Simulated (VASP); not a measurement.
Here is a VASP 6.6.1 calculation.

File INCAR:

```
SYSTEM = Cr
PREC     = Accurate       ! precision mode
ENCUT    = 520            ! plane-wave cutoff, eV
EDIFF    = 1E-7           ! SCF threshold, eV
ISMEAR   = 0              ! smearing method
SIGMA    = 0.1            ! smearing width, eV
LREAL    = .FALSE.        ! projectors in reciprocal space
LASPH    = .TRUE.         ! aspherical terms in the spheres
NELM     = 100            ! most SCF steps
ALGO     = Fast           ! electronic algorithm
ISIF     = 2              ! what is computed and relaxed
LWAVE    = .FALSE.        ! write WAVECAR
LCHARG   = .FALSE.        ! write CHGCAR
GGA      = PS             ! functional
NBANDS   = 32             ! bands
```

File KPOINTS:

```
regular mesh
0
G
  6 6 2
  0 0 0
```

The input POSCAR:

```
Cr
1.0
    3.7498705517      0.0000000000      0.0000000000
   -1.8749352759      3.2474831587      0.0000000000
    0.0000000000      0.0000000000      4.3705576670
Cr
4
Direct
    0.0000000000      0.0000000000      0.2500000000
    0.0000000000      0.0000000000      0.7500000000
    0.3333333333      0.6666666667      0.7500000000
    0.6666666667      0.3333333333      0.2500000000
```

Potentials or basis: VASP PAW PBE potentials, release 64 (Cr_pv).

Run with:

```bash
$ cat potpaw_PBE.64/Cr_pv/POTCAR > POTCAR
$ mpirun -np 1 vasp_std > vasp.out
```

(1) Predict the pressure.

(2) What does it give for the band gap on the k mesh?

Answers

(1) 0.3 GPa.

(2) none (metal or under the smearing width).

Caveat: the k mesh is coarse (spacing up to 0.72 Å⁻¹), so the values aren't converged; the PAW data sets were made with another functional, which shifts forces and pressure a little; the run has no spin polarisation.

The PBEsol single point behind this (4 atoms in its input) took 21 s of wall time on one MPI rank of Intel Xeon 6975P-C (Granite Rapids). The host was shared with other jobs, which can slow a run.
